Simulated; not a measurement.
**Is this CaHBr structure stable?**

The structure comes from a generated guess, relaxed at this level; another structure or a mixture of phases may lie lower.

Method: DFT PBE, scalar-relativistic, plane waves, PAW. Plane waves to 420 eV, a 6×6×1 mesh through Γ for the 6-atom cell and 0.02 eV Gaussian smearing; no spin polarisation.

The sheet is periodic along a and b; c holds vacuum.

```cif
data_structure
_symmetry_space_group_name_H-M 'P 1'
_symmetry_Int_Tables_number 1
_cell_length_a 3.8296
_cell_length_b 3.8296
_cell_length_c 34.2425
_cell_angle_alpha 90.000
_cell_angle_beta 90.000
_cell_angle_gamma 90.000
_cell_volume 502.19
loop_
_atom_site_label
_atom_site_type_symbol
_atom_site_fract_x
_atom_site_fract_y
_atom_site_fract_z
_atom_site_occupancy
Ca1 Ca 0.00000 0.50000 0.32992 1
Ca2 Ca 0.50000 0.00000 0.25415 1
H1 H 0.00000 0.00000 0.29203 1
H2 H 0.50000 0.50000 0.29203 1
Br1 Br 0.50000 0.00000 0.37022 1
Br2 Br 0.00000 0.50000 0.21385 1
```

Formation energies are uncorrected and refer to the elements' standard structures at the same level (H₂ as a molecule). The references include crystalline Br.

Problem. These tests were run: energy against the elements; random kick, then relaxation without symmetry; phonons at Γ. What do they show?

Solution.

```tsv
test	result
energy against the elements	−1.342 eV/atom
random kick, then relaxation without symmetry	returns
phonons at Γ	lowest optical mode 63 cm⁻¹
```

It fails none of these tests. Whether a mixture of other phases lies lower isn't tested here. Phonons away from Γ weren't computed.

The reference form of Br is held partly by dispersion forces, which this level lacks. With hydrogen, zero-point motion can shift formation energies by some tens of meV/atom. The kick test ran on a coarse mesh. The run for the phonons used a 6×6×1 k mesh.

Wall-clock times, where recorded: PBE single point (6 atoms), 7 s; PBE cell relaxation (2 runs, 6 atoms), 36 to 61 s each; PBE phonon run, 5.1 min. They ran on one thread of Arm Neoverse V1. Launch command: `dft run input.yaml --threads 1 --pin off --max-ram 2048MiB --backend cpu --events-out ev --progress --plain --runs-dir out`. The times give a sense of scale, and aren't a controlled comparison. The hosts were shared with other jobs. The program was a development build.
